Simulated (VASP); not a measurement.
Here is a VASP 6.6.1 calculation.

Contents of INCAR:

```
PREC = Accurate
ENCUT = 520
EDIFF = 1E-6
ISMEAR = 0
SIGMA = 0.03
LREAL = False
LASPH = True
NELM = 100
ALGO = Normal
ISIF = 2
LWAVE = False
LCHARG = True
LDIPOL = True
IDIPOL = 3
DIPOL = 0.5 0.5 0.500
GGA = PE
LVHAR = True
LVACPOTAV = True
KPAR = 2
```

Contents of KPOINTS:

```
Automatic mesh
0
Gamma
  7 7 1
```

File POSCAR:

```
Mg2Si                                   
1.0
    4.4967607000      0.0000000000      0.0000000000
   -2.2483804000      3.8943090000      0.0000000000
    0.0000000000      0.0000000000     19.5073436400
  Mg              Si            
     4     2
Direct
     0.0000000000000000    0.0000000000000000    0.3691145077212841
     0.3333330000000032    0.6666669999999968    0.4552533478779769
     0.6666669999999968    0.3333330000000032    0.5447466521220230
     0.0000000000000000    0.0000000000000000    0.6308854922787160
     0.6666669999999968    0.3333330000000032    0.4024056284987141
     0.3333330000000032    0.6666669999999968    0.5975943715012858
```

Potentials or basis: VASP PAW PBE potentials, release 64 (Mg, Si).

The run is started by

```console
$ cat potpaw_PBE.64/Mg/POTCAR potpaw_PBE.64/Si/POTCAR > POTCAR
$ mpirun -np 2 vasp_std > vasp.out
```

Problem. Predict the ionisation potential of the upper face.

Solution. 3.44 eV.

Problem. Predict the largest force.

Solution. 0.009 eV/Å.

Forces in eV/Å, atoms in the order of the input:
```
Mg   0.000  0.000 -0.004
Mg   0.000  0.000 -0.009
Mg   0.000  0.000  0.009
Mg   0.000  0.000  0.004
Si   0.000  0.000  0.001
Si   0.000  0.000 -0.001
```

Timing: the VASP run behind this took 77 s of wall time on 2 MPI ranks of AMD EPYC 7R43 (Zen 3). The host was shared with other jobs, which can slow a run.
